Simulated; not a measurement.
Input

```yaml
crystal:
  lattice:
    - [5.7369705068, 0.0, 0.0]
    - [-2.8684852534, 4.9683621996, 0.0]
    - [0.0, 0.0, 3.3923624743]
  atoms:
    - { symbol: Na, position: [1.0, 1.0, 0.0] }
    - { symbol: Na, position: [0.3333333333, 0.6666666667, 0.5] }
    - { symbol: Na, position: [0.6666666667, 0.3333333333, 0.5] }
hamiltonian:
  xc: lda
  pseudopotentials:
    kind: paw
    paw:
      Na: "pseudopotentials/Na.paw"
basis:
  ecutwfc: 420
  fft_grid_basis: typed
kpoints:
  mp_grid: { grid: [7, 7, 10], shift: [0, 0, 0] }
magnetization:
  spin_polarized: false
scf:
  occupations: { method: fermi_dirac, width: 0.1 }
  lower_state_search: "off"
output:
  stress: true
  write_density: true
  write_potential: true
  elf: true
  volumetric_format: npy
```

and its output:

```
Warning: the record states the generating functional pbe (its physics header spells it `PBE`), which answers neither for hamiltonian.xc's functional nor for the lda family's — results may be inconsistent (PPs are generated against a specific XC)
Engine: dft, x86_64-unknown-linux-gnu
Pseudopotentials: kind: paw
Pseudopotential: Na, paw, valence charge 9, recommended cutoff 420 eV (normal) 
Functional definition: SPW92
  exchange = slater_x
  correlation = pw_c
Crystal: 3 atoms, lattice volume = 96.694 Å³
Basis set: ecut = 420 eV, 1883 PW (Γ)
Bands: 18, of which v1, the nominal top of the filled ones, is band 14 counted from 1 (13 counted from 0)
Symmetry: 24 space group operations
Space group: P6/mmm (ITA 191), of the structure as read, at distance tolerance 4.6e-5 Å
k-points: 48 of 490
Non-local potential: Na, projectors of the file, l = 0: 3, l = 1: 2, l = 2: 1
PAW form: soft (Blöchl's): semilocal exchange-correlation on the pseudo side does not see the compensation charge
PAW frozen core: Na, regenerated for the run's functional, and the local potential with it (the file was generated under x = pbe(κ = 0.804, μ = 0.2195149727645171), c = pbe(β = 0.06672455060314922))
PAW one-centre angular grid: Na, 110 points (default); XC on 64 Gauss nodes
Initial density: superposition of atomic densities (neutral atoms: chi_scale 0, normalization atom), corrected by the library's trained network
Initial wavefunctions: pseudopotential atomic-orbital guess
Functional: x = slater, c = lda
SCF iter   1: F=—  HF=-4399.812352 eV  |F-HF|=—  |Δ(HF+E_count)|=         —  Δρ=5.67e-3  dr2=1.27e-2  ethr=1.77e-3  ⟨swp⟩=4.2  Hψ=3673  notcnv=0
SCF iter   2: F=—  HF=-4399.800936 eV  |F-HF|=—  |Δ(HF+E_count)|=   1.14e-2  Δρ=1.64e-3  dr2=1.27e-3  ethr=4.71e-5  ⟨swp⟩=2.0  Hψ=1850  notcnv=0
SCF iter   3: F=—  HF=-4399.800498 eV  |F-HF|=—  |Δ(HF+E_count)|=   4.38e-4  Δρ=2.61e-4  dr2=5.48e-5  ethr=4.72e-6  ⟨swp⟩=2.0  Hψ=1440  notcnv=0
SCF iter   4: F=—  HF=-4399.800556 eV  |F-HF|=—  |Δ(HF+E_count)|=   5.79e-5  Δρ=9.05e-5  dr2=5.63e-6  ethr=2.03e-7  ⟨swp⟩=2.0  Hψ=1480  notcnv=0
SCF iter   5: F=—  HF=-4399.800555 eV  |F-HF|=—  |Δ(HF+E_count)|=   2.20e-7  Δρ=5.36e-5  dr2=1.61e-6  ethr=2.09e-8  ⟨swp⟩=2.0  Hψ=1513  notcnv=0
SCF iter   6: F=—  HF=-4399.800554 eV  |F-HF|=—  |Δ(HF+E_count)|=   9.99e-7  Δρ=1.35e-5  dr2=1.27e-7  ethr=5.95e-9  ⟨swp⟩=2.0  Hψ=1296  notcnv=0
SCF iter   7: F=-4399.800554 eV  HF=-4399.800554 eV  |F-HF|=1.99e-9  |Δ(HF+E_count)|=   6.55e-8  Δρ=2.40e-6  dr2=8.00e-9  ethr=3.70e-10  ⟨swp⟩=7.0  Hψ=4809  notcnv=0
SCF 1 converged in 7 iterations: F = -4399.800554 eV  dr2 = 8.00e-9
SCF converged after 7 iterations
Free energy (F): -4399.800554 eV
Harris-Foulkes:  -4399.800554 eV  (|F-HF|=1.99e-9)
Internal energy: -4399.748913 eV  (E = F + TS)
E sigma→0 (E₀):  -4399.774734 eV
Entropy (-TS):   -0.051641 eV (-17.214 meV/atom)
Fermi energy:    2.213824 eV
--- Per-component energies (eV) ---
  E_band       = -707.585490
  E_kinetic    = 361.045504
  E_local      = -4207.594172  (includes V_loc(G=0)·N_el)
  E_nonlocal   = 350.103164
  E_hartree    = 1528.279602
  E_xc         = -112.586738
  E_vxc        = -146.495256  (∫ρ·V_xc dr)
  E_paw        = -734.001614  (= ΣΔE_a)
  E_vpaw       = -121.202976  (= ΣTr[D̂ρ^β])
  E_aug_tail   = -0.000044  (compensation charges beyond the density's cutoff)
  E_ewald      = -1585.417287
  E_core_change = 0.422670  (= ΣΔE_core)
  E_smearing   = -0.051641  (= −TS)
  E_closure    = -0.000000  (closes the sum)
  Σ components = -4399.800554   (vs F -4399.800554, Δ=0.00e0)
--- Stress (GPa, compression-positive) ---
        0.341619       0.000000       0.000000
        0.000000       0.341619       0.000000
        0.000000       0.000000       0.535526
  P = ⅓ Tr σ = 0.4063 GPa (4.063 kbar)
--- Band table (eV; the first three rows and the last of 48) ---
  k-point 0: bands = ["-50.2377", "-50.2324", "-50.1330", "-22.7704", "-22.7704", "-22.7302", "-22.7302", "-22.7239", "-22.7151", "-22.6388", "-22.6388", "-22.6260", "-1.3881", "4.2821", "4.2821", "4.2913", "4.2913", "5.3711"]
  k-point 1: bands = ["-50.2375", "-50.2321", "-50.1327", "-22.7698", "-22.7698", "-22.7295", "-22.7295", "-22.7288", "-22.7197", "-22.6385", "-22.6385", "-22.6309", "-1.2525", "4.4005", "4.4005", "4.4092", "4.4092", "5.4639"]
  k-point 2: bands = ["-50.2368", "-50.2315", "-50.1321", "-22.7683", "-22.7683", "-22.7417", "-22.7317", "-22.7278", "-22.7278", "-22.6437", "-22.6377", "-22.6377", "-0.8482", "4.7563", "4.7563", "4.7631", "4.7631", "5.5690"]
  k-point 47: bands = ["-50.2330", "-50.2320", "-50.1304", "-22.7711", "-22.7709", "-22.7685", "-22.7483", "-22.7396", "-22.7185", "-22.6749", "-22.6353", "-22.6349", "3.2565", "3.2690", "3.9357", "4.0973", "4.3940", "4.4184"]
```

Cost: the run behind this (3 atoms in its input) took 1.1 s on 2 threads (processor not recorded). The program was a development build.
